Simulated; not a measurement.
Calculated with an electronic-structure code: MgS, settings compared

The command:

```bash
dft run input.yaml --threads 1 --pin off --max-ram 2560MiB --backend cpu --events-out ev --progress --plain --runs-dir out
```

Input:

```yaml
crystal:
  lattice:
    - [0.000754, 2.824788, 2.824339]
    - [2.824068, 0.000505, 2.824588]
    - [2.824558, 2.825527, 1.5e-05]
  atoms:
    - { symbol: Mg, position: [0.015162, 0.966584, 0.03117] }
    - { symbol: S, position: [0.552873, 0.50239, 0.540734] }
kpoints:
  mp_grid: { grid: [6, 6, 6], shift: [0.0, 0.0, 0.0] }
magnetization:
  spin_polarized: true
scf:
  occupations: { method: fermi_dirac, width: 0.0724 }
hamiltonian:
  pseudopotentials: { kind: paw }
  xc: pbe
basis:
  ecutwfc: 420
total_charge: -1.0
output:
  forces: true
  stress: true
  eigenvalues: true
  write_density: true
  write_potential: true
  elf: true
  volumetric_format: npy
```

Origin of the cell: a cell with some sites substituted, so it need not be a known compound.

Output of this run (shortened):

```
SCF iter   1: F=—  HF=-2822.677859 eV  Δρ=4.75e-2  dr2=2.81e0  dr2_m=0.00e0  M=0.000 μB ∫|m|=0.000 μB
SCF iter   2: F=—  HF=-2821.921994 eV  Δρ=3.25e-2  dr2=1.56e0  dr2_m=0.00e0  M=0.000 μB ∫|m|=0.000 μB
SCF iter   3: F=—  HF=-2820.659855 eV  Δρ=1.48e-2  dr2=1.15e-1  dr2_m=6.32e-2  M=0.996 μB ∫|m|=0.996 μB  defer=75
SCF iter   4: F=—  HF=-2821.041779 eV  Δρ=9.50e-3  dr2=9.09e-2  dr2_m=1.94e-2  M=0.461 μB ∫|m|=0.461 μB  defer=8
SCF iter   5: F=—  HF=-2821.058945 eV  Δρ=5.49e-3  dr2=3.35e-2  dr2_m=5.89e-3  M=0.344 μB ∫|m|=0.344 μB
SCF iter   6: F=—  HF=-2821.076810 eV  Δρ=8.61e-4  dr2=5.95e-4  dr2_m=2.05e-4  M=0.155 μB ∫|m|=0.155 μB
SCF iter   7: F=—  HF=-2821.078762 eV  Δρ=4.03e-4  dr2=5.52e-5  dr2_m=4.96e-5  M=0.108 μB ∫|m|=0.108 μB
SCF iter   8: F=—  HF=-2821.079663 eV  Δρ=8.19e-5  dr2=9.02e-6  dr2_m=0.00e0  M=0.000 μB ∫|m|=0.000 μB
SCF iter   9: F=—  HF=-2821.079667 eV  Δρ=2.96e-5  dr2=1.90e-6  dr2_m=0.00e0  M=0.000 μB ∫|m|=0.000 μB
SCF iter  10: F=—  HF=-2821.079667 eV  Δρ=1.43e-5  dr2=3.81e-7  dr2_m=0.00e0  M=0.000 μB ∫|m|=0.000 μB
SCF iter  11: F=-2821.079667 eV  HF=-2821.079667 eV  Δρ=2.48e-6  dr2=1.57e-8  dr2_m=0.00e0  M=0.000 μB ∫|m|=0.000 μB
SCF 1 converged in 11 iterations: F = -2821.079667 eV  dr2 = 1.57e-8
SCF converged after 11 iterations
Magnetization: 0.0000 μB (8.5000 up, 8.5000 down)
Absolute magnetization: 0.0000 μB (∫|ρ↑−ρ↓|)
Spin contamination: 0.0000 ħ² per cell (⟨S²⟩ above its minimum at these occupations)
Per-site moments (μB) at R_I (Å): [(0.0, 1.082131), (0.0, 1.082131)]
Free energy (F): -2821.079667 eV
Harris-Foulkes:  -2821.079667 eV  (|F-HF|=3.10e-9)
Internal energy: -2821.046819 eV  (E = F + TS)
E sigma→0 (E₀):  -2821.063243 eV
Entropy (-TS):   -0.032848 eV (-16.424 meV/atom)
Fermi energy:    7.760439 eV
--- Per-component energies (eV) ---
  E_band       = -361.935333
  E_kinetic    = 192.092757
  E_local      = -1796.438499  (includes V_loc(G=0)·N_el)
  E_nonlocal   = 126.872076
  E_hartree    = 642.332304
  E_xc         = -134.325133
  E_vxc        = -135.572213  (∫ρ·V_xc dr)
  E_paw        = -893.229709  (= ΣΔE_a)
  E_vpaw       = -33.557166  (= ΣTr[D̂ρ^β])
  E_aug_tail   = -0.000002  (compensation charges beyond the density's cutoff)
  E_ewald      = -958.350613
  E_smearing   = -0.032848  (= −TS)
  E_deformation_potential = -10.546973  (in the stress; not in F)
  Σ components = -2821.079667   (vs F -2821.079667, Δ=0.00e0)
--- Forces (eV/Å), atoms counted from 1 ---
  atom   1  Mg     0.016915     0.018257     0.072084
  atom   2  S     -0.016924    -0.018266    -0.072099
  max |Σ_I F_I| component: 1.43e-5 eV/Å
--- Stress (GPa, compression-positive) ---
       -4.348598       0.070625       0.081574
        0.070625      -4.312859       0.080954
        0.081574       0.080954      -3.397581
  P = ⅓ Tr σ = -4.0197 GPa (-40.197 kbar)
```

The same input was run again with these changes:

1. `basis.ecutwfc` 420 → "800 eV"
2. `hamiltonian.xc` pbe → pbesol
3. `magnetization` { spin_polarized: true } → { spin_polarized: true } (starts: ferro); `scf.initial_density.chi_scale` default → 0.3; typed moments: Mg1 2, S2 3
4. `magnetization` { spin_polarized: true } → default; `crystal.atoms[0].spin` default → 2.0; `scf.max_iter` default → 60; typed moments: Mg1 2

| run | end | SCF iterations | P (GPa) | max force component (eV/Å) | moment (μB) | ΔE(σ→0) (meV/atom) |
| --- | --- | --- | --- | --- | --- | --- |
| base | converged | 11 | – | 0.072 | 0.00 | 0 |
| 1 | converged | 11 | – | 0.072 | 0.00 | -0.30 |
| 2 | converged | 10 | – | 0.071 | 0.00 | – |
| 3 | converged | 17 | – | 0.072 | 0.00 | 0.00 |
| 4 | input refused | 0 | – | – | – | – |

Energies are compared only where functional, datasets, charge and starting cell are the same.

Caveats of the base run: charged cell with a uniform background, whose pressure depends on convention; no moments, though an odd count or open d shells may carry them; spin is on but no moment was typed; the k mesh is coarse if the cell is a metal.

Run 3: a starting moment was lost.

Time of the base run: 15 s on 1 thread of Arm Neoverse V1 (shared host), peak memory 0.4 GiB, from the program's own first density.
